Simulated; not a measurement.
Computed with an electronic-structure code, DFT PBE, scalar-relativistic, plane waves, PAW. All cells share a 420 eV cutoff and Γ-centred k meshes spaced at most about 0.3 Å⁻¹ (about 0.25 or finer for metals, 2π included). No spin polarisation.

Temperature and zero-point effects are left out.

Question: Order these relaxed structures of Hf₂Ti₂Ge₃ by energy, lowest first, with the energy over the lowest of them.
A.

```cif
data_structure
_symmetry_space_group_name_H-M 'I4/mmm'
_symmetry_Int_Tables_number 139
_cell_length_a 3.5048
_cell_length_b 3.5048
_cell_length_c 20.2712
_cell_angle_alpha 90.000
_cell_angle_beta 90.000
_cell_angle_gamma 90.000
_cell_volume 249.01
loop_
_atom_site_label
_atom_site_type_symbol
_atom_site_symmetry_multiplicity
_atom_site_Wyckoff_symbol
_atom_site_fract_x
_atom_site_fract_y
_atom_site_fract_z
_atom_site_occupancy
Hf1 Hf 4 e 0.00000 0.00000 0.29408 1
Ti1 Ti 4 e 0.50000 0.50000 0.06563 1
Ge1 Ge 4 e 0.50000 0.50000 0.36225 1
Ge2 Ge 2 a 0.00000 0.00000 0.00000 1
```

B.

```cif
data_structure
_symmetry_space_group_name_H-M 'R-3m:H'
_symmetry_Int_Tables_number 166
_cell_length_a 3.7976
_cell_length_b 3.7976
_cell_length_c 32.8041
_cell_angle_alpha 90.000
_cell_angle_beta 90.000
_cell_angle_gamma 120.000
_cell_volume 409.71
loop_
_atom_site_label
_atom_site_type_symbol
_atom_site_symmetry_multiplicity
_atom_site_Wyckoff_symbol
_atom_site_fract_x
_atom_site_fract_y
_atom_site_fract_z
_atom_site_occupancy
Hf1 Hf 6 c 0.00000 0.00000 0.28653 1
Ti1 Ti 6 c 0.00000 0.00000 0.13620 1
Ge1 Ge 3 a 0.00000 0.00000 0.00000 1
Ge2 Ge 6 c 0.33333 0.66667 0.09723 1
```

C.

```cif
data_structure
_symmetry_space_group_name_H-M 'I4/mmm'
_symmetry_Int_Tables_number 139
_cell_length_a 3.4814
_cell_length_b 3.4814
_cell_length_c 20.3752
_cell_angle_alpha 90.000
_cell_angle_beta 90.000
_cell_angle_gamma 90.000
_cell_volume 246.96
loop_
_atom_site_label
_atom_site_type_symbol
_atom_site_symmetry_multiplicity
_atom_site_Wyckoff_symbol
_atom_site_fract_x
_atom_site_fract_y
_atom_site_fract_z
_atom_site_occupancy
Hf1 Hf 4 e 0.50000 0.50000 0.07129 1
Ti1 Ti 4 e 0.00000 0.00000 0.28884 1
Ge1 Ge 4 e 0.50000 0.50000 0.34443 1
Ge2 Ge 2 a 0.00000 0.00000 0.00000 1
```

Answer: C (0 meV/atom), A (41 meV/atom), B (112 meV/atom). Forms: C I4/mmm; A I4/mmm; B R-3m. Counting Ge atoms around Hf and Ti (those within 1.25 times the shortest such distance or 1.15 times the sum of covalent radii, 1.27 where that leaves under three; a plus sign parts nearer from farther groups): C has Hf 8, Ti 5; A has Hf 4+1, Ti 8; B has Hf 6, Ti 3. All come from invented guesses.

These runs have no spin–orbit coupling, which can matter for Hf. Cells relaxed within their symmetry can be saddle points. Some structure types and database cells were kept out of the candidates from the start, so a known form may be missing.
